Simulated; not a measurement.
Level of theory: DFT PBE, scalar-relativistic, plane waves, PAW. Settings: cutoff 420 eV, Γ-centred meshes spaced at most about 0.3 Å⁻¹, and about 0.25 Å⁻¹ or finer for metals (2π included), Gaussian smearing. No spin polarisation.

Temperature and zero-point effects are left out.

Two relaxed structures of BiSe4:

A.

Space group R-3m:H (No. 166). a = 4.144 Å, b = 4.144 Å, c = 57.592 Å, α = 90.00°, β = 90.00°, γ = 120.00°
```tsv
atom	site	symmetry	x	y	z
Bi	6c	3m	0.3333	0.6667	0.9659
Se	6c	3m	0.6667	0.3333	0.9383
Se	3a	-3m	0.0000	0.0000	0.0000
Se	6c	3m	0.0000	0.0000	0.8048
Se	3b	-3m	0.6667	0.3333	0.8333
Se	6c	3m	0.0000	0.0000	0.8824
```

B.

Space group I4/m (No. 87). a = 8.517 Å, b = 8.517 Å, c = 4.457 Å, α = 90.00°, β = 90.00°, γ = 90.00°
```json
{"atom": "Bi", "site": "2a", "symmetry": "4/m..", "x": "0.0000", "y": "0.0000", "z": "0.0000"}
{"atom": "Se", "site": "8h", "symmetry": "m..", "x": "0.1949", "y": "0.7138", "z": "0.0000"}
```

Question: Which would you expect to be lower, and how large is the difference?

Answer: A is lower, by 114 meV/atom. A has space group R-3m (No. 166), 28.6 Å³/atom and no gap on its mesh; B has space group I4/m (No. 87), 32.3 Å³/atom and no gap. Counting Se atoms around Bi (those within 1.25 times the shortest such distance or 1.15 times the sum of covalent radii, 1.27 where that leaves under three), A has Bi 6 and B has Bi 4. B holds Se–Se chains (shortest 2.50 Å); in A the shortest Se–Se distance is 2.67 Å, near bonding range too. In A, Bi is surrounded by 3 Se at 2.87 Å and 3 Se at 3.10 Å; around Se on a site of symmetry 3m lie 3 Bi at 2.87 Å; Se on a site of symmetry -3m has 6 Bi at 3.10 Å; 3 more sites not described. In B, around Bi lie 4 Se at 2.95 Å; around Se lie 2 Se at 2.50 Å and 1 Bi at 2.95 Å. Both come from invented guesses. The lowest form computed isn't among them: it has space group P4/mcc (No. 124), 28.4 Å³/atom and lies 31 meV/atom below the best shown.

No dispersion correction is applied, so the spacing and binding between layers, chains or molecules are poorly described (R-3m), and this can change margins and order among such cells. Spin–orbit coupling, which can matter for Bi, is left out. In I4/m an odd number of electrons in the primitive cell allows no gap without spin; a larger cell or a magnetic state could open one. Cells relaxed within their symmetry can be saddle points. Some candidate types were left out of the draw beforehand, so a known form may be missing.
